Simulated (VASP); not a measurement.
# CuI (Pm-3m) in VASP: single point with PBE

Aim: the single point of CuI with PBE.

All numbers are computed with VASP 6.6.1; they aren't measurements. Logs are shortened: lines on timing, memory, paths and dates and some standing lists are left out, and cuts for length are marked.

## Step 1: Starting point

The structure is cubic, space group Pm-3m (No. 221). The conventional cell has a = 5.314 Å, b = 5.314 Å, c = 5.314 Å, α = 90.00°, β = 90.00°, γ = 90.00°. Cu (site symmetry 4/mmm) is surrounded by 4 I at 2.66 Å. I (site symmetry 4/mmm) has 4 Cu at 2.66 Å as nearest neighbours.

The cell was built by a generator and needn't be a form met in nature.

## Step 2: Single point, PBE, collinear spin, typed start

INCAR reads:

```
SYSTEM = CuI
PREC = Accurate
ENCUT = 520
EDIFF = 1E-6
ISMEAR = 0
SIGMA = 0.1
LREAL = .False.
LASPH = .True.
NELM = 150
ALGO = Normal
ISIF = 2
LWAVE = .False.
LCHARG = .True.
ISPIN = 2
MAGMOM = 1 1 1 0 0 0
LORBIT = 11
LMAXMIX = 4
GGA = PE
LELF = .True.
LVHAR = .True.
NBANDS = 40
```

KPOINTS reads:

```
regular mesh
0
Gamma
  4 4 4
  0 0 0
```

POSCAR reads:

```
CuI
1.0
    5.3136000000      0.0000000000      0.0000000000
    0.0000000000      5.3136000000      0.0000000000
    0.0000000000      0.0000000000      5.3136000000
Cu I
3 3
Direct
    0.0000000000      0.5000000000      0.0000000000
    0.0000000000      0.0000000000      0.5000000000
    0.5000000000      0.0000000000      0.0000000000
    0.5000000000      0.0000000000      0.5000000000
    0.5000000000      0.5000000000      0.0000000000
    0.0000000000      0.5000000000      0.5000000000
```

Potentials or basis: VASP PAW PBE potentials, release 64 (Cu, I).

On the command line:

```console
$ cat potpaw_PBE.64/Cu/POTCAR potpaw_PBE.64/I/POTCAR > POTCAR
$ mpirun -np 1 vasp_std > vasp.out
```

OUTCAR:

```text
SYSTEM = CuI
   PREC = Accurate
   ENCUT = 520
   EDIFF = 1E-6
   ISMEAR = 0
   LREAL = .False.
   LASPH = .True.
   NELM = 150
   ISIF = 2
   ISPIN = 2
   LORBIT = 11
   GGA = PE

 ion  position               nearest neighbor table
   1  0.000  0.500  0.000-   5 2.66   6 2.66   6 2.66   5 2.66
   2  0.000  0.000  0.500-   4 2.66   6 2.66   6 2.66   4 2.66
   3  0.500  0.000  0.000-   4 2.66   5 2.66   4 2.66   5 2.66
   4  0.500  0.000  0.500-   2 2.66   3 2.66   3 2.66   2 2.66
   5  0.500  0.500  0.000-   1 2.66   3 2.66   3 2.66   1 2.66
   6  0.000  0.500  0.500-   1 2.66   2 2.66   1 2.66   2 2.66

  LATTYP: Found a simple cubic cell.
 ALAT       =     5.3136000000

  Lattice vectors:

 A1 = (   5.3136000000,   0.0000000000,   0.0000000000)
 A2 = (   0.0000000000,   5.3136000000,   0.0000000000)
 A3 = (   0.0000000000,   0.0000000000,   5.3136000000)

Analysis of symmetry for initial positions (statically):
=====================================================================
 Subroutine PRICEL returns:
 Original cell was already a primitive cell.

 Routine SETGRP: Setting up the symmetry group for a
 simple cubic supercell.

 Subroutine GETGRP returns: Found 48 space group operations
 (whereof 48 operations were pure point group operations)
 out of a pool of 48 trial point group operations.

The static configuration has the point symmetry O_h .

Analysis of symmetry for dynamics (positions and initial velocities):
=====================================================================
 Subroutine PRICEL returns:
 Original cell was already a primitive cell.

 Routine SETGRP: Setting up the symmetry group for a
 simple cubic supercell.

 Subroutine GETGRP returns: Found 48 space group operations
 (whereof 48 operations were pure point group operations)
 out of a pool of 48 trial point group operations.

The dynamic configuration has the point symmetry O_h .

Analysis of structural, dynamic, and magnetic symmetry:
=====================================================================
 Subroutine PRICEL returns:
 Original cell was already a primitive cell.

 Routine SETGRP: Setting up the symmetry group for a
 simple cubic supercell.

 Subroutine GETGRP returns: Found 48 space group operations
 (whereof 48 operations were pure point group operations)
 out of a pool of 48 trial point group operations.

The overall configuration has the point symmetry O_h .

 Subroutine INISYM returns: Found 48 space group operations
 (whereof 48 operations are pure point group operations),
 and found     1 'primitive' translations

----------------------------------------------------------------------------------------

                                     Primitive cell

  volume of cell :     150.0260

  direct lattice vectors                    reciprocal lattice vectors
     5.313600000  0.000000000  0.000000000     0.188196326  0.000000000  0.000000000
     0.000000000  5.313600000  0.000000000     0.000000000  0.188196326  0.000000000
     0.000000000  0.000000000  5.313600000     0.000000000  0.000000000  0.188196326

  length of vectors
     5.313600000  5.313600000  5.313600000     0.188196326  0.188196326  0.188196326

  position of ions in fractional coordinates (direct lattice)
     0.000000000  0.500000000  0.000000000
     0.000000000  0.000000000  0.500000000
     0.500000000  0.000000000  0.000000000
     0.500000000  0.000000000  0.500000000
     0.500000000  0.500000000  0.000000000
     0.000000000  0.500000000  0.500000000

  ion indices of the primitive-cell ions
   primitive index   ion index
                 1           1
                 2           2
                 3           3
                 4           4
                 5           5
                 6           6

----------------------------------------------------------------------------------------

 KPOINTS: regular mesh

Automatic generation of k-mesh.
 Grid dimensions read from file:
 generate k-points for:    4    4    4

 Generating k-lattice:

  Cartesian coordinates                     Fractional coordinates (reciprocal lattice)
     0.047049082  0.000000000  0.000000000     0.250000000  0.000000000  0.000000000
     0.000000000  0.047049082  0.000000000     0.000000000  0.250000000  0.000000000
     0.000000000  0.000000000  0.047049082     0.000000000  0.000000000  0.250000000
[... 27 lines left out ...]
   dimension x,y,z NGX =    40 NGY =   40 NGZ =   40
   dimension x,y,z NGXF=    80 NGYF=   80 NGZF=   80
   ions per type =               3   3
   NGX,Y,Z   is equivalent  to a cutoff of  12.51, 12.51, 12.51 a.u.
   NGXF,Y,Z  is equivalent  to a cutoff of  25.03, 25.03, 25.03 a.u.
 SYSTEM =  CuI
   PREC   = accura    normal or accurate (medium, high low for compatibility)
   ISTART =      0    job   : 0-new  1-cont  2-samecut
   ICHARG =      2    charge: 1-file 2-atom 10-const
   ISPIN  =      2    spin polarized calculation?
   LNONCOLLINEAR =      F non collinear calculations
   LSORBIT =      F    spin-orbit coupling
   LASPH  =      T    aspherical Exc in radial PAW
   ENCUT  =  520.0 eV  38.22 Ry    6.18 a.u.   9.88  9.88  9.88*2*pi/ulx,y,z
   NELM   =    150;   NELMIN=  2; NELMDL= -5     # of ELM steps
   EDIFF  = 0.1E-05   stopping-criterion for ELM
   LREAL  =      F    real-space projection
   EDIFFG = 0.1E-04   stopping-criterion for IOM
   NSW    =      0    number of steps for IOM
   IBRION =     -1    ionic relax: 0-MD 1-quasi-New 2-CG
   NFREE  =      0    steps in history (QN), initial steepest desc. (CG)
   ISIF   =      2    stress and relaxation
   ISYM   =      2    0-nonsym 1-usesym 2-fastsym
   POTIM  = 0.5000    time-step for ionic-motion
   TEBEG  =    0.0;   TEEND  =   0.0 temperature during run
   PSTRESS=    0.0 pullay stress
   NELECT =      54.0000    total number of electrons
   NUPDOWN=      -1.0000    fix difference up-down
   EMIN   =  10.00;   EMAX   =-10.00  energy-range for DOS
   EFERMI =   0.00;   METHOD = LEGACY
   ISMEAR =     0;   SIGMA  =   0.10  broadening in eV -4-tet -1-fermi 0-gaus
   EFERMI_NEDOS =   21; number of points for ismear=-14 and -15
   IALGO  =     38    algorithm
   IMIX   =      4    mixing-type and parameters
     AMIX     =   0.40;   BMIX     =  1.00
     AMIX_MAG =   1.60;   BMIX_MAG =  1.00
  volume/ion in A,a.u.               =      25.00       168.74
  Fermi-wavevector in a.u.,A,eV,Ry     =   1.164530  2.200642 18.451260  1.356129
  Thomas-Fermi vector in A             =   2.301067
   LORBIT       =     11    0 simple, 1 ext, 2 COOP (PROOUT), +10 PAW based schemes
   GGA     = PE    functional components
   LHFCALC =     F    Hartree Fock is set to
   AEXX    =    0.0000 exact exchange contribution
   IVDW    =     0    specifies the selected vdW correction
   LEPSILON=     F    determine dielectric tensor
   LRPA    =     F    only Hartree local field effects (RPA)
 spin polarized calculation
 Gauss-broadening in eV      SIGMA  =   0.10
  energy-cutoff  :      520.00
  volume of cell :      150.03
 maximum number of plane-waves:      4076
 NGX is ok and might be reduce to    40
   NGX = 19   NGY = 19   NGZ = 19

 number of electron      54.0000090 magnetization       0.0004152

 number of electron      54.0000090 magnetization      -0.0003271

 Free energy of the ion-electron system (eV)
  ---------------------------------------------------
  ext. energy  EPLUGINS =         0.00000000
  ---------------------------------------------------
  free energy    TOTEN  =       -14.16780760 eV

  energy without entropy =      -14.16391195  energy(sigma->0) =      -14.16585977

 E-fermi :   5.8242     XC(G=0):  -9.5808

 val. band max:        5.6803200124   @ k =   0.5000   0.0000   0.0000
 cond. band min:       5.8908086186   @ k =   0.5000   0.5000   0.2500
 fundamental gap:      0.2104886062
 Fermi energy:         5.8241936126

 spin component 1

 k-point     1 :       0.0000    0.0000    0.0000
  band No.  band energies     occupation
      1      -8.8368      1.00000
      2      -7.4289      1.00000
      3      -7.4289      1.00000
      4       0.2965      1.00000
      5       0.2965      1.00000
      6       0.2965      1.00000
[... 409 lines left out ...]
     38      12.6553      0.00000
     39      12.6553      0.00000
 Fermi energy:         5.8241936126

 spin component 2

 k-point     1 :       0.0000    0.0000    0.0000
  band No.  band energies     occupation
      1      -8.8368      1.00000
      2      -7.4289      1.00000
      3      -7.4289      1.00000
      4       0.2965      1.00000
      5       0.2965      1.00000
      6       0.2965      1.00000
[... 409 lines left out ...]
     38      12.6550      0.00000
     39      12.6550      0.00000
 [bands above 39 left out]

------------------------ aborting loop because EDIFF is reached ----------------------------------------

  FORCE on cell =-STRESS in cart. coord.  units (eV):
  Direction    XX          YY          ZZ          XY          YZ          ZX
  --------------------------------------------------------------------------------------
  -------------------------------------------------------------------------------------
  Total        4.5682542      4.5682542      4.5682542     -0.0000000      0.0000000      0.0000000
  in kB       48.7858939     48.7858939     48.7858939     -0.0000000      0.0000000      0.0000000
  external PRESSURE =      48.7858939 kB  Pullay stress =       0.0000000 kB

 VOLUME and BASIS-vectors are now :
 -----------------------------------------------------------------------------
  energy-cutoff  :      520.00
  volume of cell :      150.03
      direct lattice vectors                 reciprocal lattice vectors
     5.313600000  0.000000000  0.000000000     0.188196326  0.000000000  0.000000000
     0.000000000  5.313600000  0.000000000     0.000000000  0.188196326  0.000000000
     0.000000000  0.000000000  5.313600000     0.000000000  0.000000000  0.188196326

 POSITION                                       TOTAL-FORCE (eV/Angst)
 -----------------------------------------------------------------------------------
      0.00000      2.65680      0.00000         0.000000      0.000000      0.000000
      0.00000      0.00000      2.65680         0.000000      0.000000      0.000000
      2.65680      0.00000      0.00000         0.000000      0.000000      0.000000
      2.65680      0.00000      2.65680         0.000000      0.000000      0.000000
      2.65680      2.65680      0.00000         0.000000      0.000000      0.000000
      0.00000      2.65680      2.65680         0.000000      0.000000      0.000000
 -----------------------------------------------------------------------------------
    total drift:                               -0.000000      0.000000     -0.000000

  FREE ENERGIE OF THE ION-ELECTRON SYSTEM (eV)
  ---------------------------------------------------
  free  energy   TOTEN  =       -14.1678075951 eV

  energy  without entropy=      -14.1639119529  energy(sigma->0) =      -14.16585977

 total charge

# of ion       s       p       d       tot
------------------------------------------
    1        0.355   0.217   9.302   9.874
    2        0.355   0.217   9.302   9.874
    3        0.355   0.217   9.302   9.874
    4        1.516   2.750   0.059   4.325
    5        1.516   2.750   0.059   4.325
    6        1.516   2.750   0.059   4.325
--------------------------------------------------
tot          5.614   8.899  28.081  42.595

 magnetization (x)

# of ion       s       p       d       tot
------------------------------------------
    1       -0.000  -0.000   0.000   0.000
    2       -0.000  -0.000   0.000   0.000
    3       -0.000  -0.000   0.000   0.000
    4       -0.000   0.000  -0.000  -0.000
    5       -0.000   0.000  -0.000  -0.000
    6       -0.000   0.000  -0.000  -0.000
--------------------------------------------------
tot         -0.000  -0.000   0.000   0.000
```

Run time: 58 s. Hardware: 1 thread of Intel Xeon 6975P-C (Granite Rapids), shared host; peak memory 0.32 GiB.

Results:

- Free energy: -14.1678 eV
- Pressure: 4.9 GPa
- Band gap on the k mesh: none (metal or under the smearing width)
- Net moment: 0.00 μB per cell
- Valence electrons inside the program's atomic spheres: Cu 9.87; I 4.33

Caveat: semilocal functionals often make such compounds metallic where correlation or magnetic order opens a gap, which also shifts bond lengths. Spin-orbit coupling is left out, which matters for the levels of I.
